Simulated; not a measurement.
**LaIn3 (element-swapped structure): how the settings move a single-point run**

Question: which choices in the input matter for LaIn3 (element-swapped structure)?

Method: reference: DFT PBE, plane waves, PAW, scalar-relativistic, no spin polarisation.

### Step 1. The structure to begin with

Symmetry: Pm-3m, No. 221, cubic system. The conventional cell has a = 4.746 Å, b = 4.746 Å, c = 4.746 Å, α = 90.00°, β = 90.00°, γ = 90.00°. In (site symmetry 4/mmm) has 8 In at 3.36 Å and 4 La at 3.36 Å as nearest neighbours. La (site symmetry m-3m) is surrounded by 12 In at 3.36 Å.

As a file:

```
CELL_PARAMETERS angstrom
4.74568 0.00000 0.00000
0.00000 4.74568 0.00000
0.00000 0.00000 4.74568
ATOMIC_POSITIONS crystal
In 0.00000 0.50000 0.50000
In 0.50000 0.00000 0.50000
In 0.50000 0.50000 0.00000
La 0.00000 0.00000 0.00000
```

### Step 2. Reference

input.yaml reads:

```yaml
crystal:
  lattice:
    - [4.745682, 0.0, 0.0]
    - [0.0, 4.745682, 0.0]
    - [0.0, 0.0, 4.745682]
  atoms:
    - { symbol: In, position: [0.0, 0.5, 0.5] }
    - { symbol: In, position: [0.5, 0.0, 0.5] }
    - { symbol: In, position: [0.5, 0.5, 0.0] }
    - { symbol: La, position: [0.0, 0.0, 0.0] }
  symmetry: { tolerance: 0.0003 }
kpoints:
  mp_grid: { grid: [4, 4, 4], shift: [0, 0, 0] }
magnetization:
  spin_polarized: false
scf:
  occupations: { method: fermi_dirac }
hamiltonian:
  pseudopotentials: { kind: paw }
  xc: pbe
basis:
  ecutwfc: 420
output:
  forces: true
  stress: true
  eigenvalues: true
```

Launch:

```console
$ dft run input.yaml --threads 1 --pin off --max-ram 2560MiB --backend cpu --events-out ev --progress --plain --runs-dir out
```

### Step 3. Variant: mp_grid.shift [0.5, 0.5, 0.5]

Edit input.yaml of step 2 so:

```diff
@@ -12,3 +12,3 @@
 kpoints:
-  mp_grid: { grid: [4, 4, 4], shift: [0, 0, 0] }
+  mp_grid: { grid: [4, 4, 4], shift: [0.5, 0.5, 0.5] }
 magnetization:
@@ -26 +26,5 @@
   eigenvalues: true
+  write_density: true
+  write_potential: true
+  elf: true
+  volumetric_format: npy
```

### Step 4. Variant: pseudopotentials.kind nc, pseudopotentials.accuracy standard, hubbard.sites [{species: La, l: f, u_eff: 4.0}], hubbard.double_counting fll

Edit input.yaml of step 2 so:

```diff
@@ -18,4 +18,5 @@
 hamiltonian:
-  pseudopotentials: { kind: paw }
+  pseudopotentials: { kind: nc, accuracy: standard }
   xc: pbe
+  hubbard: { sites: [{ species: La, l: f, u_eff: 4.0 }], double_counting: fll }
 basis:
@@ -26 +27,5 @@
   eigenvalues: true
+  write_density: true
+  write_potential: true
+  elf: true
+  volumetric_format: npy
```

### Step 5. Changed: mp_grid.grid [3, 3, 3], preconditioner local_kerker

Edit input.yaml of step 2 so:

```diff
@@ -12,3 +12,3 @@
 kpoints:
-  mp_grid: { grid: [4, 4, 4], shift: [0, 0, 0] }
+  mp_grid: { grid: [3, 3, 3], shift: [0, 0, 0] }
 magnetization:
@@ -17,2 +17,3 @@
   occupations: { method: fermi_dirac }
+  mixing: { preconditioner: local_kerker }
 hamiltonian:
```

### Step 6. A further run, with the input changed

Edit input.yaml of step 2 so:

```diff
@@ -17,2 +17,4 @@
   occupations: { method: fermi_dirac }
+  convergence: { dr2_threshold: 1.0e-20 }
+  max_iter: 75
 hamiltonian:
```

(Steps that only read results are left out.)

What does the calculation give? Wanted: for each run, ending; energy change; pressure; gap; force.

The runs gave:

| run | ending | energy change | pressure (GPa) | gap (eV) | force (eV/Å) | cycles | time |
| --- | --- | --- | --- | --- | --- | --- | --- |
| reference | converged | 0 | 2.0 | 0.00 | 0.00 | 6 | 1.9 s |
| 1: mp_grid.shift [0.5, 0.5, 0.5] | converged | +34.8 meV/atom | 1.6 | 0.00 | 0.00 | 6 | 1.5 s |
| 2: pseudopotentials.kind nc, pseudopotentials.accuracy standard, hubbard.sites [{species: La, l: f, u_eff: 4.0}], hubbard.double_counting fll | converged | not comparable | 3.6 | 0.00 | 0.00 | 8 | 2.2 s |
| 3: mp_grid.grid [3, 3, 3], preconditioner local_kerker | converged | +49.0 meV/atom | 1.9 | 0.00 | 0.00 | 6 | 1.1 s |
| 4: dr2_threshold 1.0e-20 | converged | 0.0 meV/atom | 2.0 | 0.00 | 0.00 | 16 | 2.9 s |

Times don't compare one to one where runs were asked for different outputs or read a saved state (see the inputs); cycles may leave out searches for a lower state.

Residual by cycle in the longest SCF loop of each run; runs are numbered as in the table. The quantity is the density residual dr2, in eV.

| cycle | reference | run 1 | run 2 | run 3 | run 4 |
| --- | --- | --- | --- | --- | --- |
| 1 | 0.00158 | 0.0261 | 28.9 | 0.00486 | 0.00158 |
| 2 | 7.5e-4 | 0.00489 | 5.81 | 0.00113 | 7.5e-4 |
| 4 | 2.5e-6 | 1.5e-5 | 0.00691 | 7.4e-7 | 2.5e-6 |
| 5 | 2.0e-7 | 3.8e-7 | 9.3e-4 | 1.5e-8 | 2.1e-7 |
| 6 | 2.1e-8 | 2.8e-8 | 2.6e-5 | 1.5e-9 | 2.1e-8 |
| 8 | - | - | 4.7e-8 | - | 5.3e-11 |
| 9 | - | - | - | - | 5.1e-12 |
| 11 | - | - | - | - | 1.4e-14 |
| 12 | - | - | - | - | 2.0e-16 |
| 13 | - | - | - | - | 7.6e-18 |
| 15 | - | - | - | - | 3.2e-20 |
| 16 | - | - | - | - | 3.5e-21 |

What this shows: Of the converged runs whose energies compare with the reference's, «mp_grid.grid [3, 3, 3], preconditioner local_kerker» moves the energy most (+49.0 meV/atom) and «dr2_threshold 1.0e-20» least (0.0 meV/atom). Run 2 ran under the cutoff that the potentials recommend, as the log warns, so basis error is mixed into its values, and swamps them where the cutoff is far short. A changed U is a change of model: its shifts are not errors of convergence.

Caveats on the reference run: its mesh is coarse for a cell with so small a gap or none; the structure is made up and not relaxed.

Timing: 5 timed runs behind this (inputs of 4 atoms) took 1.1 to 2.9 s of wall time each (median 1.9 s), on one thread of Intel Xeon Platinum 8488C (Sapphire Rapids). The hosts were shared, so the times are rough. The program was a development build.
